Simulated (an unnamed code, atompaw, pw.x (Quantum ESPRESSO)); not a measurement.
From atom to crystal: PAW (atompaw) potential for B

B, PAW, made with atompaw 4.2.0.5 (PBE, scalar-relativistic). Core [He], reference 2s2 2p1. Waves: 2s (bound): rc 3.00 bohr; 2s channel at -0.1 Ry: rc 3.00 bohr; 2p (bound): rc 3.00 bohr; 2p channel at 0.3 Ry: rc 3.00 bohr; 3d channel at 0.2 Ry: rc 3.00 bohr; 3d channel at 2.75 Ry: rc 3.00 bohr. Local part: bessel scheme, radius 2.75 bohr. Core correction: smooth core density matched at 1.70 bohr. Augmentation charge: sinc compensation charge, radius 2.60 bohr; PAW radius 3.00 bohr; waves and projectors: custom polynom vanderbiltortho.

Atomic tests: cutoffs needed: 6 Ry and 8 Ry (the cutoffs (Ry, on a coarse ladder) from which the occupation-weighted sum of valence levels, in a spherical-Bessel basis at the reference potential, stays within 10 and 1 mRy of its value at 400 Ry); ghost test: no extra level below or beside the all-electron valence levels (s, p, d, f tested) (spherical-Bessel basis up to 400 Ry, 20 bohr box); lowest eigenvalue of the overlap operator: 0.95 (p channel).

Crystal test: fcc B in pw.x 7.5, no spin, 18³ k-points, Fermi–Dirac smearing 0.01 Ry, cutoffs 40/400 Ry. The reference is all-electron LAPW (unnamed code) with the same functional, mesh and smearing; V0 and B0 come from Birch–Murnaghan fits to the pressures at five volumes. Errors are pseudo minus all-electron; Δ is the rms difference of the E(V) curves that follow from these fits, minima aligned, over ±6 % about the mean V0. Mesh and smearing are coarse, so the numbers serve the comparison and aren't converged zero-temperature values; the lattice is a test structure that the element need not adopt.

```json
{"V (Å³/atom)": "5.603", "P all-electron (GPa)": "14.83", "P pseudo (GPa)": "154.21"}
{"V (Å³/atom)": "5.751", "P all-electron (GPa)": "6.76", "P pseudo (GPa)": "127.42"}
{"V (Å³/atom)": "5.898", "P all-electron (GPa)": "-0.40", "P pseudo (GPa)": "104.18"}
{"V (Å³/atom)": "6.045", "P all-electron (GPa)": "-6.74", "P pseudo (GPa)": "84.01"}
{"V (Å³/atom)": "6.193", "P all-electron (GPa)": "-12.37", "P pseudo (GPa)": "66.48"}
```

All-electron: a0 = 2.867 Å (V0 = 5.89 Å³/atom), B0 = 270.8 GPa.

Pseudopotential: converged, but broken (pressure over 100 GPa off). The pressure does not cross zero within the volumes sampled, so no fit is given. The largest radius (3.00 bohr) exceeds half the bond length (1.92 bohr), so the spheres overlap, which is one possible source of error among others. A pressure error of this size marks a broken potential; the numbers have no physical meaning.

Q: At the middle volume, how do free energy and pressure move when the wave cutoff is lowered (ecutrho held at 400 Ry)?

A:

```
cutoff (Ry)  shift of F (meV/atom)  shift of P (GPa)
         18                   +0.4             +0.02
         24                   +0.1             -0.02
         32                   +0.0             -0.00
```

The 8 pw.x runs together took about 38 s on one core of a shared server CPU.
